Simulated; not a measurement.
**LaSe single point**

Input file of the program:

```yaml
crystal:
  lattice:
    - [0.0, 3.063751, 3.063751]
    - [3.063751, 0.0, 3.063751]
    - [3.063751, 3.063751, 0.0]
  atoms:
    - { symbol: La, position: [0.0, 0.0, 0.0] }
    - { symbol: Se, position: [0.5, 0.5, 0.5] }
  symmetry: { tolerance: 0.0003 }
kpoints:
  mp_grid: { grid: [10, 10, 10], shift: [0, 0, 0] }
  band_path:
    path:
      - [0.0, 0.0, 0.0]
      - [0.5, 0.0, 0.5]
      - [0.625, 0.25, 0.625]
      - [0.375, 0.375, 0.75]
      - [0.0, 0.0, 0.0]
      - [0.5, 0.5, 0.5]
      - [0.5, 0.25, 0.75]
      - [0.5, 0.0, 0.5]
    npoints: 8
magnetization:
  spin_polarized: false
scf:
  occupations: { method: fermi_dirac, width: 0.0426 }
  lower_state_search: "off"
  max_iter: 200
hamiltonian:
  pseudopotentials: { kind: paw }
  xc: pbe
basis:
  ecutwfc: 420
  fft_grid_basis: typed
output:
  forces: true
  stress: true
  eigenvalues: true
  bader: true
  populations: true
  elf: true
  write_potential: true
  volumetric_format: npy
  dos:
    e_range: [-12, 8]
    de: 0.05
    projected: { site_lists: { La: [La], Se: [Se] } }
checkpoint:
  read: saved_state
```

The saved state is an earlier solution for the same cell, perhaps on another mesh. 

Parts of the output:

```
SCF iter   1: F=—  Δρ=5.95e-4  dr2=1.72e-4
SCF iter   2: F=—  Δρ=3.18e-4  dr2=4.63e-5
SCF iter   3: F=—  Δρ=8.01e-5  dr2=3.47e-6
SCF iter   4: F=—  Δρ=2.27e-5  dr2=4.86e-7
SCF iter   5: F=—  Δρ=1.22e-5  dr2=1.27e-7
SCF iter   6: F=-11723.1589 eV  Δρ=2.83e-6  dr2=7.62e-9
Free energy (F): -11723.1589 eV
Harris-Foulkes:  -11723.1589 eV  (|F-HF|=1.95e-10)
Internal energy: -11723.1508 eV  (E = F + TS)
E sigma→0 (E₀):  -11723.1549 eV
Entropy (-TS):   -0.0081 eV (-4.035 meV/atom)
Fermi energy:    11.7887 eV
--- Forces (eV/Å), atoms counted from 1 ---
  atom   1  La     0.0000     0.0000     0.0000
  atom   2  Se     0.0000     0.0000     0.0000
--- Stress (GPa, compression-positive) ---
       -0.6831       0.0000       0.0000
        0.0000      -0.6831       0.0000
        0.0000       0.0000      -0.6831
  P = ⅓ Tr σ = -0.6831 GPa (-6.831 kbar)
--- Bader charges: 2 sites ---
  site symbol  charge [e]  shift [e]
     0     La      1.4637     0.0000
     1     Se     -1.4637     0.0000
```

Origin: a known structure type with other elements, at an estimated volume, so it need not be a known compound. Caveats: many states at the Fermi level without spin polarisation, so a magnetic state may lie lower; f levels without a U or exact exchange are poorly placed.

Timing: the run behind this (2 atoms in its input) took 13 s (wall time) on one thread (processor not recorded). The program was a development build.
